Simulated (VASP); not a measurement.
# VN in VASP: work function with PBE

Aim: the work function of VN with PBE.

Program: VASP 6.6.1. These are calculated values, not measurements. Logs are shortened: lines on timing, memory, paths and dates and some standing lists are left out, and cuts for length are marked.

**1. The structure**

The cell holds a slab with vacuum, 8 atoms: a = 2.912 Å, b = 2.912 Å, c = 26.833 Å, α = 90.00°, β = 90.00°, γ = 90.00°.

The cell was built by a generator and needn't be a form met in nature.

**2. Work function, PBE**

INCAR

```
ALGO = Fast ; DIPOL = 0.5 0.5 0.500
EDIFF = 1E-6 ; ENCUT = 520
GGA = PE ; IDIPOL = 3
ISIF = 2 ; ISMEAR = 1
KPAR = 2 ; LASPH = True
LCHARG = True ; LDIPOL = True
LREAL = False ; LVACPOTAV = True
LVHAR = True ; LWAVE = False
NELM = 120 ; PREC = Accurate
SIGMA = 0.1
```

KPOINTS

```
k-points
0
Gamma
  11 11 1
```

POSCAR

```
VN                                      
1.0
    2.9124880100      0.0000000000      0.0000000000
    0.0000000000      2.9124880100      0.0000000000
    0.0000000000      0.0000000000     26.8333183600
  V               N             
     4     4
Selective dynamics
Direct
     0.0000000000000000    0.0000000000000000    0.3848759600000022   F   F   F
     0.5000000000000000    0.5000000000000000    0.4585845297673387   T   T   T
     0.0000000000000000    0.0000000000000000    0.5391389630331322   T   T   T
     0.5000000000000000    0.5000000000000000    0.6086710372949571   T   T   T
     0.5000000000000000    0.5000000000000000    0.3848759600000022   F   F   F
     1.0000000000000000    1.0000000000000000    0.4585542691984990   T   T   T
     0.5000000000000000    0.5000000000000000    0.5374137312686844   T   T   T
     1.0000000000000000    1.0000000000000000    0.6181153536891915   T   T   T
```

Potentials or basis: VASP PAW PBE potentials, release 64 (V_sv, N).

On the command line:

```console
> cat potpaw_PBE.64/V_sv/POTCAR potpaw_PBE.64/N/POTCAR > POTCAR
> mpirun -np 2 vasp_std > vasp.out
```

OUTCAR:

```text
EDIFF = 1E-6
   ENCUT = 520
   GGA = PE
   ISIF = 2
   ISMEAR = 1
   LASPH = True
   LREAL = False
   NELM = 120
   PREC = Accurate

 ion  position               nearest neighbor table
   1  0.000  0.000  0.385-   6 1.98   5 2.06   5 2.06   5 2.06   5 2.06   2 2.86   2 2.86   2 2.86
                             2 2.86
   2  0.500  0.500  0.459-   5 1.98   6 2.06   6 2.06   6 2.06   6 2.06   7 2.12   1 2.86   1 2.86
                             1 2.86   1 2.86
   3  0.000  0.000  0.539-   7 2.06   7 2.06   7 2.06   7 2.06   8 2.12   6 2.16   4 2.78   4 2.78
                             4 2.78   4 2.78
   4  0.500  0.500  0.609-   7 1.91   8 2.07   8 2.07   8 2.07   8 2.07   3 2.78   3 2.78   3 2.78
                             3 2.78
   5  0.500  0.500  0.385-   2 1.98   1 2.06   1 2.06   1 2.06   1 2.06
   6  0.000  0.000  0.459-   1 1.98   2 2.06   2 2.06   2 2.06   2 2.06   3 2.16
   7  0.500  0.500  0.537-   4 1.91   3 2.06   3 2.06   3 2.06   3 2.06   2 2.12
   8  0.000  0.000  0.618-   4 2.07   4 2.07   4 2.07   4 2.07   3 2.12

  LATTYP: Found a simple tetragonal cell.
 ALAT       =     2.9124880100
 C/A-ratio  =     9.2131944468

  Lattice vectors:

 A1 = (   2.9124880100,   0.0000000000,   0.0000000000)
 A2 = (   0.0000000000,   2.9124880100,   0.0000000000)
 A3 = (   0.0000000000,   0.0000000000,  26.8333183600)

Analysis of symmetry for initial positions (statically):
=====================================================================
 Subroutine PRICEL returns:
 Original cell was already a primitive cell.

 Routine SETGRP: Setting up the symmetry group for a
 simple tetragonal supercell.

 Subroutine GETGRP returns: Found  8 space group operations
 (whereof  8 operations were pure point group operations)
 out of a pool of 16 trial point group operations.

The static configuration has the point symmetry C_4v.

Analysis of symmetry for dynamics (positions and initial velocities):
=====================================================================
 Subroutine PRICEL returns:
 Original cell was already a primitive cell.

 Routine SETGRP: Setting up the symmetry group for a
 simple tetragonal supercell.

 Subroutine GETGRP returns: Found  8 space group operations
 (whereof  8 operations were pure point group operations)
 out of a pool of 16 trial point group operations.

The dynamic configuration has the point symmetry C_4v.

Analysis of constrained symmetry for selective dynamics:
=====================================================================
 Subroutine PRICEL returns:
 Original cell was already a primitive cell.

 Routine SETGRP: Setting up the symmetry group for a
 simple tetragonal supercell.

 Subroutine GETGRP returns: Found  8 space group operations
 (whereof  8 operations were pure point group operations)
 out of a pool of 16 trial point group operations.

The constrained configuration has the point symmetry C_4v.

 Subroutine INISYM returns: Found  8 space group operations
 (whereof  8 operations are pure point group operations),
 and found     1 'primitive' translations

----------------------------------------------------------------------------------------

                                     Primitive cell

  volume of cell :     227.6159

  direct lattice vectors                    reciprocal lattice vectors
     2.912488010  0.000000000  0.000000000     0.343349053  0.000000000  0.000000000
     0.000000000  2.912488010  0.000000000     0.000000000  0.343349053  0.000000000
     0.000000000  0.000000000 26.833318360     0.000000000  0.000000000  0.037267102

  length of vectors
     2.912488010  2.912488010 26.833318360     0.343349053  0.343349053  0.037267102

  position of ions in fractional coordinates (direct lattice)
     0.000000000  0.000000000  0.384875960
     0.500000000  0.500000000  0.458584530
     0.000000000  0.000000000  0.539138963
     0.500000000  0.500000000  0.608671037
     0.500000000  0.500000000  0.384875960
     0.000000000  0.000000000  0.458554269
     0.500000000  0.500000000  0.537413731
     0.000000000  0.000000000  0.618115354

  ion indices of the primitive-cell ions
   primitive index   ion index
                 1           1
                 2           2
                 3           3
                 4           4
                 5           5
                 6           6
                 7           7
                 8           8

----------------------------------------------------------------------------------------

 KPOINTS: k-points

Automatic generation of k-mesh.
 Grid dimensions read from file:
 generate k-points for:   11   11    1

 Generating k-lattice:

  Cartesian coordinates                     Fractional coordinates (reciprocal lattice)
     0.031213550  0.000000000  0.000000000     0.090909091  0.000000000  0.000000000
     0.000000000  0.031213550  0.000000000     0.000000000  0.090909091  0.000000000
     0.000000000  0.000000000  0.037267102     0.000000000  0.000000000  1.000000000

  Length of vectors
     0.031213550  0.031213550  0.037267102

  Shift w.r.t. Gamma in fractional coordinates (k-lattice)
     0.000000000  0.000000000  0.000000000

 Subroutine IBZKPT returns following result:
 ===========================================

 Found     21 irreducible k-points:

 Following reciprocal coordinates:
            Coordinates               Weight
  0.000000  0.000000  0.000000      1.000000
  0.090909  0.000000  0.000000      4.000000
  0.181818  0.000000  0.000000      4.000000
  0.272727  0.000000  0.000000      4.000000
  0.363636  0.000000  0.000000      4.000000
  0.454545  0.000000  0.000000      4.000000
[... 13 lines left out ...]
  0.454545  0.363636  0.000000      8.000000
  0.454545  0.454545  0.000000      4.000000
   k-points           NKPTS =     21   k-points in BZ     NKDIM =     21   number of bands    NBANDS=     43
   number of dos      NEDOS =    301   number of ions     NIONS =      8
   total plane-waves  NPLWV = 115200
   dimension x,y,z NGX =    24 NGY =   24 NGZ =  200
   dimension x,y,z NGXF=    48 NGYF=   48 NGZF=  400
   ions per type =               4   4
   NGX,Y,Z   is equivalent  to a cutoff of  13.70, 13.70, 12.39 a.u.
   NGXF,Y,Z  is equivalent  to a cutoff of  27.40, 27.40, 24.78 a.u.
 SYSTEM =  unknown system
   PREC   = accura    normal or accurate (medium, high low for compatibility)
   ISTART =      0    job   : 0-new  1-cont  2-samecut
   ICHARG =      2    charge: 1-file 2-atom 10-const
   ISPIN  =      1    spin polarized calculation?
   LNONCOLLINEAR =      F non collinear calculations
   LSORBIT =      F    spin-orbit coupling
   LASPH  =      T    aspherical Exc in radial PAW
   ENCUT  =  520.0 eV  38.22 Ry    6.18 a.u.   5.42  5.42 49.89*2*pi/ulx,y,z
   NELM   =    120;   NELMIN=  2; NELMDL= -5     # of ELM steps
   EDIFF  = 0.1E-05   stopping-criterion for ELM
   LREAL  =      F    real-space projection
   EDIFFG = 0.1E-04   stopping-criterion for IOM
   NSW    =      0    number of steps for IOM
   IBRION =     -1    ionic relax: 0-MD 1-quasi-New 2-CG
   NFREE  =      0    steps in history (QN), initial steepest desc. (CG)
   ISIF   =      2    stress and relaxation
   ISYM   =      2    0-nonsym 1-usesym 2-fastsym
   POTIM  = 0.5000    time-step for ionic-motion
   TEBEG  =    0.0;   TEEND  =   0.0 temperature during run
   PSTRESS=    0.0 pullay stress
   NELECT =      72.0000    total number of electrons
   NUPDOWN=      -1.0000    fix difference up-down
   EMIN   =  10.00;   EMAX   =-10.00  energy-range for DOS
   EFERMI =   0.00;   METHOD = LEGACY
   ISMEAR =     1;   SIGMA  =   0.10  broadening in eV -4-tet -1-fermi 0-gaus
   EFERMI_NEDOS =   21; number of points for ismear=-14 and -15
   IALGO  =     68    algorithm
   IMIX   =      4    mixing-type and parameters
     AMIX     =   0.40;   BMIX     =  1.00
     AMIX_MAG =   1.60;   BMIX_MAG =  1.00
  volume/ion in A,a.u.               =      28.45       192.00
  Fermi-wavevector in a.u.,A,eV,Ry     =   1.115453  2.107901 16.928863  1.244236
  Thomas-Fermi vector in A             =   2.252058
   LORBIT       =      0    0 simple, 1 ext, 2 COOP (PROOUT), +10 PAW based schemes
   GGA     = PE    functional components
   LHFCALC =     F    Hartree Fock is set to
   AEXX    =    0.0000 exact exchange contribution
   IVDW    =     0    specifies the selected vdW correction
   LEPSILON=     F    determine dielectric tensor
   LRPA    =     F    only Hartree local field effects (RPA)
 non-spin polarized calculation
 RMM-DIIS sequential band-by-band and
 Methfessel and Paxton  Order N= 1 SIGMA  =   0.10
  energy-cutoff  :      520.00
  volume of cell :      227.62
 maximum number of plane-waves:      6219
 NGX is ok and might be reduce to    24
   NGX = 11   NGY = 11   NGZ = 99

 dipolmoment           0.000000      0.000000     -0.015813 electrons x Angstroem

 number of electron      72.0000013 magnetization

 dipolmoment           0.000000      0.000000      0.019510 electrons x Angstroem

 Free energy of the ion-electron system (eV)
  ---------------------------------------------------
  ext. energy  EPLUGINS =         0.00000000
  ---------------------------------------------------
  free energy    TOTEN  =       -76.23371036 eV

  energy without entropy =      -76.23164985  energy(sigma->0) =      -76.23302353

 E-fermi :   1.1381     XC(G=0):  -4.8928

 val. band max:        1.1275547201   @ k =   0.2727   0.1818   0.0000
 cond. band min:       1.1407655646   @ k =   0.1818   0.0000   0.0000
 fundamental gap:      0.0132108446
 Fermi energy:         1.1381286021

 k-point     1 :       0.0000    0.0000    0.0000
  band No.  band energies     occupation
      1     -64.1598      2.00000
      2     -64.1255      2.00000
      3     -64.0825      2.00000
      4     -64.0283      2.00000
      5     -38.1318      2.00000
      6     -38.0341      2.00000
[... 35 lines left out ...]
     42       1.4766     -0.00002
     43       1.4882     -0.00001
[... 879 lines left out ...]
      3     -64.0524      2.00000
      4     -64.0076      2.00000
      5     -38.2197      2.00000
      6     -38.2196      2.00000
[... 35 lines left out ...]
     42       2.5337     -0.00000
     43       2.6033     -0.00000

------------------------ aborting loop because EDIFF is reached ----------------------------------------

  FORCE on cell =-STRESS in cart. coord.  units (eV):
  Direction    XX          YY          ZZ          XY          YZ          ZX
  --------------------------------------------------------------------------------------
  -------------------------------------------------------------------------------------
  Total       -6.1870790     -6.1870790     -0.1120058      0.0000000      0.0000000      0.0000000
  in kB      -43.5505427    -43.5505427     -0.7884035      0.0000000      0.0000000      0.0000000
  external PRESSURE =     -29.2964963 kB  Pullay stress =       0.0000000 kB

 VOLUME and BASIS-vectors are now :
 -----------------------------------------------------------------------------
  energy-cutoff  :      520.00
  volume of cell :      227.62
      direct lattice vectors                 reciprocal lattice vectors
     2.912488010  0.000000000  0.000000000     0.343349053  0.000000000  0.000000000
     0.000000000  2.912488010  0.000000000     0.000000000  0.343349053  0.000000000
     0.000000000  0.000000000 26.833318360     0.000000000  0.000000000  0.037267102

 POSITION                                       TOTAL-FORCE (eV/Angst)
 -----------------------------------------------------------------------------------
      0.00000      0.00000     10.32750         0.000000      0.000000      1.831013
      1.45624      1.45624     12.30534         0.000000     -0.000000     -0.012236
      0.00000      0.00000     14.46689         0.000000      0.000000      0.003824
      1.45624      1.45624     16.33266        -0.000000     -0.000000     -0.003222
      1.45624      1.45624     10.32750         0.000000      0.000000     -1.819085
      0.00000      0.00000     12.30453         0.000000      0.000000     -0.000838
      1.45624      1.45624     14.42059         0.000000      0.000000      0.002225
      0.00000      0.00000     16.58609         0.000000      0.000000     -0.001683
 -----------------------------------------------------------------------------------
    total drift:                                0.000000     -0.000000      0.000036

  FREE ENERGIE OF THE ION-ELECTRON SYSTEM (eV)
  ---------------------------------------------------
  free  energy   TOTEN  =       -76.2337103633 eV

  energy  without entropy=      -76.2316498512  energy(sigma->0) =      -76.23302353

 vacuum level on the upper side and lower side of the slab         4.977         4.561
```

It took 2.9 min on 2 MPI ranks of Intel Xeon 6975P-C (Granite Rapids), shared host; peak memory 0.42 GiB.

What came out:

```yaml
Free_energy: -76.2337 eV
Largest_force: 1.831 eV/Å
Band_gap_on_the_k_mesh: none (metal or under the smearing width)
Work_function_of_the_upper_face: 3.84 eV
Work_function_of_the_lower_face: 3.42 eV
```

Forces in eV/Å, atoms in the order of the input:
```
V    0.000  0.000  1.831
V    0.000  0.000 -0.012
V    0.000  0.000  0.004
V    0.000  0.000 -0.003
N    0.000  0.000 -1.819
N    0.000  0.000 -0.001
N    0.000  0.000  0.002
N    0.000  0.000 -0.002
```

Caveat: the run has no spin polarisation.
